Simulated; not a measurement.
Theory: DFT PBE, scalar-relativistic, plane waves, PAW. Settings: cutoff 420 eV, Γ-centred meshes spaced at most about 0.3 Å⁻¹, and about 0.25 Å⁻¹ or finer for metals (2π included), Gaussian smearing. No spin polarisation.

Temperature and zero-point effects are left out.

Compare these two cells of GaCu₃W, each relaxed at this level.

A.

```
Ga Cu W
1.0
     4.28794    0.00000    0.00000
     0.00000    4.28794    0.00000
     0.00000    0.00000    4.28794
Ga Cu W
1 3 1
Direct
  0.50000 0.50000 0.50000
  0.00000 0.50000 0.50000
  0.50000 0.50000 0.00000
  0.50000 0.00000 0.50000
  0.00000 0.00000 0.00000
```

B.

```
Ga Cu W
1.0
     4.76925    0.00000    0.00000
     0.00000    4.76925    0.00000
     0.00000    0.00000    4.76925
Ga Cu W
1 3 1
Direct
  0.00000 0.00000 0.00000
  0.50000 0.50000 0.00000
  0.00000 0.50000 0.50000
  0.50000 0.00000 0.50000
  0.50000 0.50000 0.50000
```

Problem. Which arrangement of the elements on these sites is preferred, and by what margin?

Solution. A is lower, by 299 meV/atom. The two share one framework of sites and differ in which element sits where. A has the antiperovskite type, space group Pm-3m (No. 221), 15.8 Å³/atom and no gap on its mesh; B has the antiperovskite type, space group Pm-3m (No. 221), 21.7 Å³/atom and no gap. Counting all near atoms (those within 1.25 times the shortest distance at each site; a plus sign parts nearer from farther groups), A has Ga 6, Cu 2, W 12+8 and B has Ga 12+8, Cu 2, W 6. The denser one is the lower, and pressure would at first widen the difference. Even the lower one lies +1.22 eV/atom against the reference forms of the elements (uncorrected), so neither is stable at this level. In A, Ga has 6 Cu at 2.14 Å; Cu has 2 Ga at 2.14 Å, 4 W at 3.03 Å and 8 Cu at 3.03 Å; W is surrounded by 12 Cu at 3.03 Å. In B, Ga is surrounded by 12 Cu at 3.37 Å; Cu has 2 W at 2.38 Å, 4 Ga at 3.37 Å and 8 Cu at 3.37 Å; W is surrounded by 6 Cu at 2.38 Å. Both come from invented guesses. Shaken at random and relaxed again, A falls into a cell with space group Amm2 (No. 38), 0.85 eV/atom lower, so it is a saddle point or a shallow minimum. The lowest form computed isn't among them: it has space group I4mm (No. 107), 13.4 Å³/atom and lies 1.11 eV/atom below the best shown.

These runs have no spin–orbit coupling, which can matter for W.
